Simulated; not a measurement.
Theory: DFT PBE, scalar-relativistic, plane waves, PAW. All cells share a 420 eV cutoff and Γ-centred k meshes spaced at most about 0.3 Å⁻¹ (about 0.25 or finer for metals, 2π included). No spin polarisation in the final relaxations.

These are static total energies at zero pressure.

Two relaxed structures of NiGe:

A.

Space group Fm-3m (No. 225). a = 4.904 Å, b = 4.904 Å, c = 4.904 Å, α = 90.00°, β = 90.00°, γ = 90.00°
```tsv
atom	site	symmetry	x	y	z
Ni	4a	m-3m	0.0000	0.0000	0.0000
Ge	4b	m-3m	0.5000	0.0000	0.0000
```

B.

Space group P6/mmm (No. 191). a = 5.301 Å, b = 5.301 Å, c = 4.556 Å, α = 90.00°, β = 90.00°, γ = 120.00°
```tsv
atom	site	symmetry	x	y	z
Ni	3g	mmm	0.5000	0.0000	0.5000
Ge	3f	mmm	0.5000	0.0000	0.0000
```

Task: Which form is favoured at zero pressure, and by what margin per atom?

Result: A is lower, by 0.40 eV/atom. A has the rock salt type, space group Fm-3m (No. 225), 14.7 Å³/atom and no gap on its mesh; B has space group P6/mmm (No. 191), 18.5 Å³/atom and no gap. Counting Ge atoms around Ni (those within 1.25 times the shortest such distance or 1.15 times the sum of covalent radii), A has Ni 6 and B has Ni 2. The denser one is the lower, and pressure would at first widen the difference. Even the lower one lies +0.08 eV/atom against the reference forms of the elements (uncorrected), so neither is stable at this level. In A, Ni has 6 Ge at 2.45 Å; around Ge lie 6 Ni at 2.45 Å. In B, around Ni lie 2 Ge at 2.28 Å and 4 Ni at 2.65 Å; Ge is surrounded by 2 Ni at 2.28 Å and 4 Ge at 2.65 Å. Both come from invented guesses. A third cell relaxed alike, in P-6m2, lies 223 meV/atom below the lower of the two. The part of the Crystallography Open Database at hand lists NiGe in space group No. 62, which no cell shown has.

Trial moments died out on the coarse mesh in Fm-3m and P6/mmm; another magnetic start might hold. Cells relaxed within their symmetry can be saddle points.

The preference for A by 0.40 eV/atom most likely reflects how many Ni–Ge bonds each framework allows. Six Ni–Ge contacts let Ni 3d and 4s states mix broadly with Ge 4p. B concentrates this interaction in two short contacts along the axis, and its stacked kagome nets leave open hexagonal channels. Its Ni–Ni and Ge–Ge contacts at 2.65 Å are stretched and probably repay little of the loss.

Rock salt is still a poor host for NiGe. The electronegativity difference is too small for much ionic stabilisation, and the structure keeps the Ni atoms too far apart for appreciable metal–metal bonding. The known MnP-type structure, a distorted NiAs arrangement, combines six Ni–Ge neighbours with closer Ni–Ni contacts.

The positive energy of A against the elements is therefore a verdict on this structure and not on the compound. The P-6m2 cell, 223 meV/atom lower, already falls below the elemental references. The comparison ranks two unfavourable arrangements and does not identify the ground state.

Wall-clock times with 2 to 6 atoms in the input, where recorded: PBE single point (2 runs), 2.7 to 74 s each; PBE cell relaxation (3 runs), 34 s to 3.2 min each. They ran on one thread of Arm Neoverse V1. Launch command: `dft run input.yaml --threads 1 --pin off --max-ram 2560MiB --backend cpu --events-out ev --progress --plain --runs-dir out`. Each time covers all that its run computed. The machines were shared with other jobs. The program was a development build.
